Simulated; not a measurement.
## A decomposition energy, worked out: HfSi3O8

The calculation used an electronic-structure code, DFT PBE, scalar-relativistic, plane waves, PAW. All cells share a 420 eV cutoff and Γ-centred k meshes spaced at most about 0.3 Å⁻¹ (2π included). No spin polarisation.

Energies over the elements count from the elements' standard structures at the same level (O₂ as a molecule), with no fitted energy shifts.

These are static total energies at zero pressure. Spin–orbit coupling, which can matter for Hf, is left out.

A trial structure of HfSi3O8 (reached from: Hf/Si ordered on a cell of SiO2; relaxed: space group P-4 (No. 81), a = 5.323 Å, c = 7.937 Å) has a formation energy of -2.872 eV/atom. At its composition the lowest mixture among the elements and 10 reference phases computed alike (known compounds that weren't computed, and may change it: SiO3) consists of these:

```json
{"phase": "SiO2 (I-42d)", "source": "COD", "ΔE_f (eV/atom)": "-2.786"}
{"phase": "HfSiO4 (I4_1/amd)", "source": "COD", "ΔE_f (eV/atom)": "-3.138"}
```

**Question.** Write the balanced decomposition and find its energy per atom, per formula unit and per mole of formula units.

**Answer.** Balancing Hf, Si and O gives HfSi3O8 → 2 SiO2 + HfSiO4. The left side holds 12 atoms, and the products take 6/12 (SiO2) and 6/12 (HfSiO4) of them. The mixture therefore lies at 6/12 × (-2.786) + 6/12 × (-3.138) = -2.962 eV/atom. The reaction energy is -2.962 − (-2.872) = -0.090 eV/atom. Times 12 atoms that is -1.080 eV per HfSi3O8, and times 96.485 it is -104 kJ per mole of HfSi3O8. Decomposition is downhill, so the trial structure is unstable against this mixture.
